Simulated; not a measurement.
All numbers below come from DFT PBE, scalar-relativistic, plane waves, PAW, and for the lanthanide a 4f-in-core norm-conserving potential. Settings: cutoff 630 eV, Γ-centred meshes spaced at most about 0.3 Å⁻¹, and about 0.25 Å⁻¹ or finer for metals (2π included), Gaussian smearing. No spin polarisation.

Each guess is relaxed in cell and atoms at zero pressure, on a coarse mesh first where it starts far from rest and then on a converged one. The steps can't lower the symmetry of the start, but it can rise. Energies are static (0 K, no zero-point motion).

Two unrelaxed guesses for Dy3TaF2:

Guess 1.

Space group P6/mmm (No. 191). a = 6.054 Å, b = 6.054 Å, c = 3.535 Å, α = 90.00°, β = 90.00°, γ = 120.00°
```json
{"atom": "Dy", "site": "3f", "symmetry": "mmm", "x": "0.0000", "y": "0.5000", "z": "0.0000"}
{"atom": "Ta", "site": "1b", "symmetry": "6/mmm", "x": "0.0000", "y": "0.0000", "z": "0.5000"}
{"atom": "F", "site": "2d", "symmetry": "-6m2", "x": "0.3333", "y": "0.6667", "z": "0.5000"}
```

Guess 2.

Space group P6/mmm (No. 191). a = 5.175 Å, b = 5.175 Å, c = 4.904 Å, α = 90.00°, β = 90.00°, γ = 120.00°
| atom | site | symmetry | x | y | z |
| --- | --- | --- | --- | --- | --- |
| Dy | 3f | mmm | 0.5000 | 0.0000 | 0.0000 |
| Ta | 1a | 6/mmm | 0.0000 | 0.0000 | 0.0000 |
| F | 2e | 6mm | 0.0000 | 0.0000 | 0.3269 |

Question: Which guess leads to the lower structure, and by how much?

Answer: Guess 1 ends lower, by 0.71 eV/atom. Guess 1: P6/mmm at 18.7 Å³/atom → P6/mmm at 19.3 Å³/atom; Guess 2: P6/mmm at 19.0 Å³/atom → P6/mmm at 44.5 Å³/atom. Counting F atoms around Dy and Ta (those within 1.25 times the shortest such distance or 1.15 times the sum of covalent radii, 1.27 where that leaves under three; a plus sign parts nearer from farther groups; the shortest distance is added where it exceeds 1.18 times the sum of covalent radii), the end of guess 1 has Dy 4, Ta 6+12 from 3.9 Å and the end of guess 2 has Dy 4 from 3.8 Å, Ta 2. End of guess 1. Conventional cell: a = 6.776 Å, c = 2.916 Å. Around Dy lie 4 F at 2.44 Å, 2 Dy at 2.92 Å, 4 Dy at 3.39 Å and 4 Ta at 3.69 Å; around Ta lie 2 Ta at 2.92 Å and 12 Dy at 3.69 Å; F has 6 Dy at 2.44 Å and 2 F at 2.92 Å. End of guess 2. Conventional cell: a = 6.648 Å, c = 6.982 Å. Dy has 4 Dy at 3.32 Å, 2 Ta at 3.32 Å and 4 F at 3.83 Å; around Ta lie 2 F at 1.90 Å and 6 Dy at 3.32 Å; F has 1 Ta at 1.90 Å, 1 F at 3.17 Å, 1 F at 3.81 Å and 6 Dy at 3.83 Å.

Ends held by symmetry can be saddle points. No dispersion correction is applied, so the spacing and binding between layers, chains or molecules are poorly described (P6/mmm at 44.5 Å³/atom), and this can change margins and order among such cells. These runs have no spin–orbit coupling, which can matter for Ta. A magnetic state wasn't ruled out in cells without spin, among them P6/mmm at 19.3 Å³/atom, P6/mmm at 44.5 Å³/atom.

The lanthanide is trivalent by construction, without f bands, f moments or other valences.
